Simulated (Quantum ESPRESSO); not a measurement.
A run of Quantum ESPRESSO 7.5:

The input pw.in:

```
&CONTROL
  calculation = 'scf'
  prefix = 'pwscf'
  outdir = './tmp'
  pseudo_dir = './pseudo'
  tprnfor = .true.
  disk_io = 'nowf'
/
&SYSTEM
  ibrav = 0
  nat = 4
  ntyp = 4
  ecutwfc = 36
  ecutrho = 216
  nbnd = 27
  occupations = 'smearing'
  smearing = 'gaussian'
  degauss = 0.00367493
  nspin = 2
  starting_magnetization(1) = 0.2
  starting_magnetization(2) = 0
  starting_magnetization(3) = -0.2
  starting_magnetization(4) = -0
  nosym = .true.
/
&ELECTRONS
  conv_thr = 1d-06
  electron_maxstep = 100
  mixing_beta = 0.3
  mixing_ndim = 12
  startingpot = 'file'
/
ATOMIC_SPECIES
Pt1  195.0840 Pt.GGA_PBE-JTH.UPF
S1    32.0600 S.GGA_PBE-JTH.UPF
Pt2  195.0840 Pt.GGA_PBE-JTH.UPF
S2    32.0600 S.GGA_PBE-JTH.UPF
CELL_PARAMETERS angstrom
   2.6675501800    5.3351003600    2.6675501800
   2.6675501800    0.0000000000    2.6675501800
   2.6675501800    0.0000000000   -2.6675501800
ATOMIC_POSITIONS crystal
Pt1    0.5000000000    0.5000000000    0.0000000000
S1     0.0000000000    0.0000000000    0.0000000000
Pt2    0.0000000000    0.5000000000    0.5000000000
S2     0.5000000000    0.0000000000    0.5000000000
K_POINTS automatic
3 3 3 0 0 0
HUBBARD {ortho-atomic}
U Pt1-5d 4.0
U Pt2-5d 4.0
```

The input start.in:

```
&CONTROL
  calculation = 'scf'
  prefix = 'pwscf'
  outdir = './tmp'
  pseudo_dir = './pseudo'
  disk_io = 'nowf'
/
&SYSTEM
  ibrav = 0
  nat = 4
  ntyp = 4
  ecutwfc = 36
  ecutrho = 216
  nbnd = 27
  occupations = 'smearing'
  smearing = 'gaussian'
  degauss = 0.00367493
  nspin = 2
  starting_magnetization(1) = 0.2
  starting_magnetization(2) = 0
  starting_magnetization(3) = -0.2
  starting_magnetization(4) = -0
  nosym = .true.
/
&ELECTRONS
  conv_thr = 1d-06
  electron_maxstep = 1
  mixing_beta = 0.3
  mixing_ndim = 12
  scf_must_converge = .false.
/
ATOMIC_SPECIES
Pt1  195.0840 Pt.GGA_PBE-JTH.UPF
S1    32.0600 S.GGA_PBE-JTH.UPF
Pt2  195.0840 Pt.GGA_PBE-JTH.UPF
S2    32.0600 S.GGA_PBE-JTH.UPF
CELL_PARAMETERS angstrom
   2.6675501800    5.3351003600    2.6675501800
   2.6675501800    0.0000000000    2.6675501800
   2.6675501800    0.0000000000   -2.6675501800
ATOMIC_POSITIONS crystal
Pt1    0.5000000000    0.5000000000    0.0000000000
S1     0.0000000000    0.0000000000    0.0000000000
Pt2    0.0000000000    0.5000000000    0.5000000000
S2     0.5000000000    0.0000000000    0.5000000000
K_POINTS automatic
3 3 3 0 0 0
HUBBARD {ortho-atomic}
U Pt1-5d 4.0
U Pt2-5d 4.0
```

Contents of occup.txt:

```
 1.0000  0.0000  0.0000  0.0000  0.0000
 0.0000  1.0000  0.0000  0.0000  0.0000
 0.0000  0.0000  1.0000  0.0000  0.0000
 0.0000  0.0000  0.0000  1.0000  0.0000
 0.0000  0.0000  0.0000  0.0000  1.0000
 0.3389 -0.3061  0.1544  0.1642 -0.2820
-0.3061  0.8079 -0.1115  0.1936 -0.1076
 0.1544 -0.1115  0.2992  0.3887  0.1493
 0.1642  0.1936  0.3887  0.6848  0.0164
-0.2820 -0.1076  0.1493  0.0164  0.8692
 0.0000  0.0000  0.0000  0.0000  0.0000
 0.0000  0.0000  0.0000  0.0000  0.0000
 0.0000  0.0000  0.0000  0.0000  0.0000
 0.0000  0.0000  0.0000  0.0000  0.0000
 0.0000  0.0000  0.0000  0.0000  0.0000
 0.0000  0.0000  0.0000  0.0000  0.0000
 0.0000  0.0000  0.0000  0.0000  0.0000
 0.0000  0.0000  0.0000  0.0000  0.0000
 0.0000  0.0000  0.0000  0.0000  0.0000
 0.0000  0.0000  0.0000  0.0000  0.0000
 0.4287 -0.2043  0.2103  0.2214  0.3316
-0.2043  0.8350 -0.0665  0.3027  0.0025
 0.2103 -0.0665  0.7044  0.2629 -0.3008
 0.2214  0.3027  0.2629  0.3709  0.1536
 0.3316  0.0025 -0.3008  0.1536  0.6611
 1.0000  0.0000  0.0000  0.0000  0.0000
 0.0000  1.0000  0.0000  0.0000  0.0000
 0.0000  0.0000  1.0000  0.0000  0.0000
 0.0000  0.0000  0.0000  1.0000  0.0000
 0.0000  0.0000  0.0000  0.0000  1.0000
 0.0000  0.0000  0.0000  0.0000  0.0000
 0.0000  0.0000  0.0000  0.0000  0.0000
 0.0000  0.0000  0.0000  0.0000  0.0000
 0.0000  0.0000  0.0000  0.0000  0.0000
 0.0000  0.0000  0.0000  0.0000  0.0000
 0.0000  0.0000  0.0000  0.0000  0.0000
 0.0000  0.0000  0.0000  0.0000  0.0000
 0.0000  0.0000  0.0000  0.0000  0.0000
 0.0000  0.0000  0.0000  0.0000  0.0000
 0.0000  0.0000  0.0000  0.0000  0.0000
```

Potentials or basis: JTH 2.0 PBE.

Command:

```sh
$ OMP_NUM_THREADS=1 pw.x -in start.in > start.out
$ cp occup.txt tmp/pwscf.save/occup.txt
$ OMP_NUM_THREADS=1 pw.x -in pw.in > pw.out
```

Hardware: 1 thread of Intel(R) Xeon(R) 6975P-C (Granite Rapids), with other jobs on the host.

Problem. Estimate the wall time of this run.

Solution. Run time: 46 s on 1 thread of Intel(R) Xeon(R) 6975P-C (Granite Rapids) (shared host), peak memory 0.19 GiB. Counts: scf iterations 15, k pools 1, bands 27, k points 14, g dense 27523.
